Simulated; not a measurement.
An input (plane waves, PAW) for ThCr2Si2-type LaCo2B2 that has something wrong with it:

```yaml
crystal:
  lattice:
    - [-1.7905046041, 1.7905046041, 5.1444316619]
    - [1.7905046041, -1.7905046041, 5.1444316619]
    - [1.7905046041, 1.7905046041, -5.1444316619]
  atoms:
    - { symbol: La, position: [0.0, 0.0, 0.0] }
    - { symbol: Co, position: [0.75, 0.25, 0.5], spin: 1.5 }
    - { symbol: Co, position: [0.25, 0.75, 0.5], spin: 1.5 }
    - { symbol: B, position: [0.3306451425, 0.3306451425, 0.0] }
    - { symbol: B, position: [0.6693548575, 0.6693548575, 0.0] }
basis:
  ecutwfc: 500
  ecutrho_ratio: 4
kpoints:
  mp_grid: { grid: [12, 12, 12], kspacing: 0.3 }
hamiltonian:
  xc: r2scan
scf:
  occupations: { method: gaussian, width: 0.05 }
  max_iter: 75
output:
  forces: true
  stress: true
magnetization:
  spin_polarized: true
```

Launched as:
```sh
dft run input.yaml --threads 4 --pin off --max-ram 8192MiB --backend cpu --events-out ev --progress --plain --runs-dir out
```

Question: What is wrong with it?

Answer: Both a mesh and a spacing. Against the sound input: kpoints.mp_grid.kspacing: 0.3 (the cap on iterations is only a precaution).

What the program printed:

```
Error: invalid value for `kpoints.mp_grid.kspacing`: mutually exclusive with `grid` — set one or the other
```

The input was refused before any iteration. Run time: 0.14 s on 4 threads of Intel(R) Xeon(R) Platinum 8488C (Sapphire Rapids), with other jobs on the host, peak memory 0.12 GiB. The run before the change (r²SCAN, 500 eV, 12×12×12 mesh) gave:

| run | P (GPa) | gap on the mesh (eV) | cell moment (μB) | largest force component (eV/Å) |
| --- | --- | --- | --- | --- |
| sound | -0.1 | metal | 0.00 | 0.001 |

The two runs also differ in their start: the sound one had the moments 0.00, 0.05, 0.05, 0.00, 0.00 μB typed, and went on from the state of an earlier run.

The Crystallography Open Database holds a cell of this formula and space group, from which this one stands far in volume, proportions or bonds. The database's entry of this formula in the relaxed cell's space group, I4/mmm, has axes of 3.619 × 3.619 × 10.223 Å and 13.39 Å³/atom (1987), the relaxed one 3.581 × 3.581 × 10.289 Å and 13.19.
